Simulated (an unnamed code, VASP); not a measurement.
Y in VASP and in the unnamed code

```xyz
1
Lattice="-1.8860 1.8860 1.8860 1.8860 -1.8860 1.8860 1.8860 1.8860 -1.8860" Properties=species:S:1:pos:R:3 pbc="T T T"
Y     0.0000    0.0000    0.0000
```

The cell was built by a generator and needn't be a form met in nature.

Alike in both runs: task relaxation of cell and atoms; functional RPBE; k mesh 7 × 7 × 7; no spin polarisation.

```csv
,VASP,unnamed code
version,VASP 6.6.1,unnamed code
potentials or method,"VASP PAW PBE potentials, release 64 (Y_sv)",PAW plane waves
plane-wave cutoff (eV),600,500
occupations,tetrahedron,tetrahedron-uncorrected
valence electrons in the cell,11,11
```

```tsv
	VASP	unnamed code	unnamed code less VASP
gap on the k mesh at the Fermi level, each at its own relaxed structure (eV)	none	none	-
relaxed volume (Å³/atom)	34.15	34.42	+0.275
relaxed cell length with the largest relative difference (Å)	3.540	3.549	+0.0095
energy change over the relaxation (meV/atom)	-245	-262	-17.4
```

A gap of «none» marks a metal or a gap that the smearing closes. The unnamed code warned: «band_table_not_solved_further».

Caveats: the volume moved by over 15 %; the PAW data sets were made with another functional, which shifts forces and pressure a little (VASP); tetrahedron occupations give inexact forces and stress in metals.

Time and hardware:

- unnamed code: 2.5 s of wall time on 1 thread of an Arm Neoverse V2, started by `dft run input.yaml --threads 1 --pin off --max-ram 2560MiB --backend cpu --events-out ev --progress --plain --runs-dir out`.

Each time is that of a single run on a shared host, so it is rough. The unnamed code's time covers its whole relaxation, of 6 steps. The unnamed code was a development build.
